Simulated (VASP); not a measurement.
The system is InGaAs2.

```
In Ga As
1.0
     0.00000    5.86000    5.86000
     5.86000    0.00000    5.86000
     5.86000    5.86000    0.00000
In Ga As
4 4 8
Cartesian
  0.0000 0.0000 0.0000
  2.9300 0.0000 2.9300
  2.9300 2.9300 5.8600
  5.8600 5.8600 5.8600
  2.9300 2.9300 0.0000
  5.8600 2.9300 2.9300
  0.0000 2.9300 2.9300
  2.9300 5.8600 2.9300
  1.4650 1.4650 1.4650
  4.3950 4.3950 1.4650
  4.3950 1.4650 4.3950
  7.3250 4.3950 4.3950
  1.4650 4.3950 4.3950
  4.3950 7.3250 4.3950
  4.3950 4.3950 7.3250
  7.3250 7.3250 7.3250
```

The cell comes from a database or a generator and needn't be the stable form of this composition.

```yaml
Program: VASP 6.6.1
Task: relaxation of cell and atoms
Functional: LDA
Potentials_or_basis: VASP PAW LDA potentials, release 64 (In_d, Ga_d, As)
Cutoff: 520 eV
k_mesh: 4 × 4 × 4
Occupations: gaussian, width 0.03 eV
Spin: no spin polarisation
```

At the start: pressure -0.4 GPa; volume 25.15 Å³/atom.

Q: Where does the relaxation end?

A: Over 9 steps the energy falls by 34.4 meV/atom and the volume is 24.72 Å³/atom (-1.7 %); space group Ima2 (No. 46, to 0.05 Å).

The path:
```csv
step,energy change (eV),largest force (eV/Å),pressure (GPa),volume (Å³)
1,0.0000,1.3090,-0.39,402.46
2,-0.4306,0.6119,-0.31,398.91
3,-0.5400,0.2435,-0.04,395.92
4,-0.5403,0.2366,-0.06,396.06
5,-0.5489,0.0653,0.03,395.37
6,-0.5495,0.0570,0.06,395.16
7,-0.5502,0.0218,-0.04,395.74
8,-0.5502,0.0230,-0.03,395.69
9,-0.5503,0.0076,0.00,395.46
```

Final structure:
```
In Ga As
1.0
     0.00000    5.82766    5.82766
     5.81700   -0.00257    5.83023
     5.81700    5.83023   -0.00257
In Ga As
4 4 8
Direct
  0.99996 0.00117 0.99890
  0.00080 0.49920 0.99920
  0.50080 0.49920 0.99920
  0.49996 0.49890 0.50117
  0.00003 0.99997 0.49997
  0.99984 0.49975 0.50057
  0.49984 0.00057 0.99975
  0.50003 0.99997 0.49997
  0.13498 0.11496 0.13489
  0.12960 0.12973 0.61106
  0.11962 0.61993 0.14083
  0.11517 0.63489 0.61496
  0.61517 0.11496 0.13489
  0.62960 0.11106 0.62973
  0.61962 0.64082 0.11993
  0.63498 0.63489 0.61496
```

The LDA cell relaxation behind this (16 atoms in its input) took 52 min of wall time on one MPI rank of AMD EPYC 9R45 (Zen 5). The command was `mpirun -np 1 vasp_std > vasp.out`. The host was shared, so the time is rough.
